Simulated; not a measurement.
## YAs: what a change of element does

Method: PBE, scalar-relativistic; spin polarisation where moments were expected; PAW, 420 eV, Gaussian smearing of 0.05 eV.

YAs was relaxed to zero pressure in the rocksalt structure.

It takes space group Fm-3m (No. 225, cubic). Conventional cell: a = 5.826 Å, b = 5.826 Å, c = 5.826 Å, α = 90.00°, β = 90.00°, γ = 90.00°. Y (site symmetry m-3m) has 6 As at 2.91 Å as nearest neighbours. Around As (site symmetry m-3m) lie 6 Y at 2.91 Å. Neighbours are those within 15 % of a site's shortest distance, so a longer bond may be listed from one end only.

Results for YAs: a (Å) 5.826, V (Å³/atom) 24.72, shortest unlike bond (Å) 2.91, gap (eV) semimetal (overlap 0.9), B0 (GPa) 76, E_f (eV/atom) -1.57.

**Question.** All As is replaced by N and the cell relaxed again in the same space group. What comes out?

**Answer.** YN: a (Å) 4.906, V (Å³/atom) 14.76, shortest unlike bond (Å) 2.45, gap (eV) 0.21, B0 (GPa) 159, E_f (eV/atom) -1.70.

The volume changes by −40.3 %, or −15.8 % in mean length, and the shortest unlike bond by -0.46 Å. The bulk modulus goes from 76.2 to 159.3 GPa. The formation energy moves by -0.13 eV/atom, so YN is the more strongly bound against its own elements. For As, N the 3 valence electrons of Y just fill the anion's shell; these members are gapped or semimetallic.

Semimetal marks a closed-shell electron count whose filled and empty bands touch or overlap (in eV, over the k-mesh); semilocal functionals overstate such overlaps, so the smaller ones may in fact be gaps. Gaps are (generalised) Kohn–Sham gaps. Semilocal functionals put them too low, often by a third to a half, so a small gap or a slight overlap here can be a sizeable gap in the solid. E_f is the formation energy from the elements run alike, at 0 K, without zero-point energy or any correction for the binding of gas molecules or dispersion between the molecules, chains or layers of the solid elements; it is good to about 0.01 eV/atom as a calculation.

All runs used the PAW datasets of the set soft_2.

Cost: 16 of the runs behind this (PBE single point; inputs of 2 atoms) needed 0.92 to 7.9 s of wall time each (median 1.1 s), on 2 threads of Arm Neoverse V1 or Arm Neoverse V2. Launch command: `dft run input.yaml --threads 2 --pin off --max-ram 2662MiB --backend cpu --events-out ev --progress --plain --runs-dir out`. The hosts were shared with other jobs. The program was a development build.
